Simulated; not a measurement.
Level of theory: DFT PBE, scalar-relativistic, plane waves, PAW. All cells share a 420 eV cutoff and Γ-centred k meshes spaced about 0.3 Å⁻¹ or finer (0.25 for metals, 2π included). No spin polarisation.

This relaxed Si2Mo5 cell comes from a structure search over trial cells.

```cif
data_structure
_symmetry_space_group_name_H-M 'Cmmm'
_symmetry_Int_Tables_number 65
_cell_length_a 4.9969
_cell_length_b 8.4043
_cell_length_c 4.9567
_cell_angle_alpha 90.000
_cell_angle_beta 90.000
_cell_angle_gamma 90.000
_cell_volume 208.16
loop_
_atom_site_label
_atom_site_type_symbol
_atom_site_symmetry_multiplicity
_atom_site_Wyckoff_symbol
_atom_site_fract_x
_atom_site_fract_y
_atom_site_fract_z
_atom_site_occupancy
Si1 Si 4 e 0.25000 0.25000 0.00000 1
Mo1 Mo 4 k 0.00000 0.00000 0.74325 1
Mo2 Mo 2 b 0.50000 0.00000 0.00000 1
Mo3 Mo 4 j 0.50000 0.17178 0.50000 1
```

Task: Does it survive phonon and random-displacement tests?

Result: As far as tested, yes. The phonons on a 2×2×2 q mesh of the computed 7-atom cell show no imaginary mode. (Phonon run: 8×8×6 k mesh, Gaussian smearing of 0.10 eV.) After random moves of the atoms it relaxes back. The optical modes at Γ run from 113 to 518 cm⁻¹. Around Si lie 2 Mo at 2.44 Å, 2 Si at 2.50 Å and 8 Mo at 2.76–2.85 Å; around Mo on a site of symmetry mm2 lie 2 Mo at 2.41–2.55 Å, 4 Si at 2.76 Å, 2 Mo at 2.80 Å and 6 Mo at 3.01–3.13 Å; Mo on a site of symmetry mmm has 4 Si at 2.44 Å and 8 Mo at 2.80–2.87 Å; Mo on a site of symmetry m2m is surrounded by 11 Mo at 2.82–3.13 Å and 4 Si at 2.85 Å.

Phonons of metals hang on the k mesh and the smearing.

Wall time of the runs, where recorded: PBE cell relaxation (7 atoms), 2 min on one thread; PBE phonon run, 27 min on 3 threads. They ran on Arm Neoverse V2. Launch command of the longer: `dft run input.yaml --threads 3 --pin off --max-ram 7680MiB --backend cpu --events-out ev --progress --plain --runs-dir out`. Each time covers all that its run computed. The hosts were shared, and the program was a development build.
